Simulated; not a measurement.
## Zn₃S₅: a first pass over candidate cells

All numbers below come from an electronic-structure code, DFT PBE, scalar-relativistic, plane waves, PAW. The screen uses 420 eV, coarse Γ-centred meshes (up to 0.6 Å⁻¹ on the start cell), Gaussian smearing of 0.2 eV, tolerances of 0.08 eV/Å and 0.8 GPa and 16 steps at most, with the symmetry of each start kept. No spin polarisation. Energies are free energies per atom, good to about 0.1 eV/atom between metallic cells, end volumes are rough, and groups of ends are read at 0.1 Å.

The candidates are structure types from databases with the species swapped, cells proposed by chemical analogy and random cells on Wyckoff sites, with guessed sizes.

```
 #                    made from                                sites  V start (Å³/atom)
 1           Mn3Pd5 cell (Cmmm)              Zn 2a, 4j; S 2b, 4e, 4h               21.5
 2         random sites (P-43m)                      Zn 3d; S 4e, 1a               22.9
 3   proposed by analogy (P3m1)  Zn 1a, 1b, 1c; S 1a, 1c, 1c, 1b, 1b               21.9
 4        random sites (P6/mmm)                  Zn 3g; S 1b, 3f, 1a               21.3
 5        random sites (P6/mmm)                  Zn 3g; S 1b, 2d, 2c               21.3
 6         Ti3Pd5 cell (P4/mmm)              Zn 2h, 1b; S 2g, 1a, 2h               21.1
 7        random sites (P4/mmm)                  Zn 1a, 2e; S 4j, 1d               23.9
 8          Yb3Si5 cell (P-62m)                      Zn 3f; S 2d, 3g               24.2
 9         random sites (P-62m)                      Zn 3g; S 3f, 2d               21.8
10         random sites (F-43m)             Zn 4d, 4b, 4c; S 4a, 16e               22.6
11        random sites (I4/mmm)                  Zn 4d, 2a; S 8h, 2b               24.9
12        random sites (P6/mmm)                      Zn 3f; S 3g, 2e               24.7
13        random sites (P4/mmm)                  Zn 2f, 1d; S 4l, 1c               21.3
14  proposed by analogy (P-3m1)              Zn 2d, 1b; S 1a, 2d, 2d               19.3
15        random sites (P4/mmm)                  Zn 2g, 1c; S 4j, 1d               22.2
16         random sites (I-43m)                      Zn 6b; S 8c, 2a               22.4
17          random sites (P4mm)                  Zn 2c, 1b; S 4d, 1a               19.7
18           Ti3Al5 cell (Pmmm)          Zn 2r, 1h; S 1c, 1a, 1f, 2s               21.2
19         Zn5Pd3 cell (P4/mmm)              Zn 2h, 1d; S 2g, 2g, 1c               19.3
20           Al3Ni5 cell (Cmmm)              Zn 2b, 4j; S 2a, 4e, 4h               18.8
21     proposed by analogy (C2)              Zn 4c, 2a; S 4c, 2b, 4c               20.2
22         random sites (Pm-3m)                  Zn 3c; S 3d, 1a, 1b               22.1
23         random sites (Pm-3m)                  Zn 3d; S 3c, 1b, 1a               19.4
24        random sites (P6/mmm)                  Zn 2c, 1b; S 4h, 1a               20.7
25         Ti3Al5 cell (P4/mmm)              Zn 1b, 1c, 1d; S 4i, 1a               21.2
26          Ce3Pd5 cell (P-62m)                      Zn 3g; S 3f, 2c               21.0
27          Fe5Co3 cell (Im-3m)                      Zn 6b; S 2a, 8c               19.6
```

Question: Rank the ends, and say which starts fall together.

Answer: The lowest end has space group P-3m1 (No. 164) and 18.8 Å³/atom; only candidate 14 reaches it. The lowest start before relaxing, candidate 14, is that one. 1 other end lies within 0.1 eV/atom of it, so the top isn't resolved yet.

| # | E start (eV/atom) | E end (eV/atom) | end group | V end (Å³/atom) | finished | same end as |
| --- | --- | --- | --- | --- | --- | --- |
| 14 | 0.04 | 0.00 | P-3m1 | 18.8 | yes | - |
| 21 | 0.10 | 0.01 | C2 | 20.5 | yes | - |
| 3 | 0.20 | 0.19 | P3m1 | 22.3 | yes | - |
| 23 | 0.29 | 0.22 | Pm-3m | 16.8 | yes | - |
| 22 | 0.45 | 0.22 | Pm-3m | 17.0 | yes | 23 |
| 9 | 2.76 | 0.26 | P-62m | 22.4 | stopped early | - |
| 17 | 1.10 | 0.26 | P4mm | 25.9 | yes | - |
| 2 | 0.59 | 0.28 | P-43m | 19.3 | yes | - |
| 19 | 0.82 | 0.31 | P4/mmm | 19.7 | yes | - |
| 1 | 1.00 | 0.35 | Cmmm | 18.4 | stopped early | - |
| 6 | 0.95 | 0.39 | P4/mmm | 20.7 | yes | - |
| 18 | 1.08 | 0.39 | Pmmm | 17.7 | stopped early | - |
| 20 | 0.85 | 0.40 | Cmmm | 17.3 | stopped early | - |
| 11 | 1.30 | 0.46 | I4/mmm | 17.8 | yes | - |
| 26 | 0.79 | 0.48 | P-62m | 19.3 | yes | - |
| 12 | 1.26 | 0.61 | P6/mmm | 27.6 | stopped early | - |
| 16 | 0.82 | 0.62 | I-43m | 17.2 | yes | - |
| 8 | 0.97 | 0.66 | P-62m | 18.0 | yes | - |
| 25 | 1.10 | 0.67 | P4/mmm | 19.9 | yes | - |
| 4 | 0.93 | 0.71 | P6/mmm | 16.8 | yes | - |
| 27 | 0.82 | 0.72 | Im-3m | 16.3 | yes | - |
| 13 | 2.20 | 0.73 | P4/mmm | 32.8 | yes | - |
| 24 | 0.83 | 0.74 | P6/mmm | 18.4 | yes | - |
| 15 | 1.05 | 0.75 | P4/mmm | 24.9 | yes | - |
| 7 | 1.03 | 0.83 | P4/mmm | 25.2 | yes | - |
| 5 | 2.36 | 0.93 | P6/mmm | 29.3 | yes | - |
| 10 | 1.88 | 1.24 | F-43m | 33.4 | yes | - |

Energies count from the lowest end; groups are read at 0.1 Å. Cells stopped early, at the step cap or the time limit, are upper bounds. Ends are matched loosely, so a merged end can be a slightly distorted copy, and ends listed apart can be strained forms of one structure.

The runs shown took about 54 CPU minutes on Intel(R) Xeon(R) Processor @ 2.50GHz (Skylake/Cascade Lake), a shared host. Some types were kept out of the candidates beforehand, so the set may lack a known form.
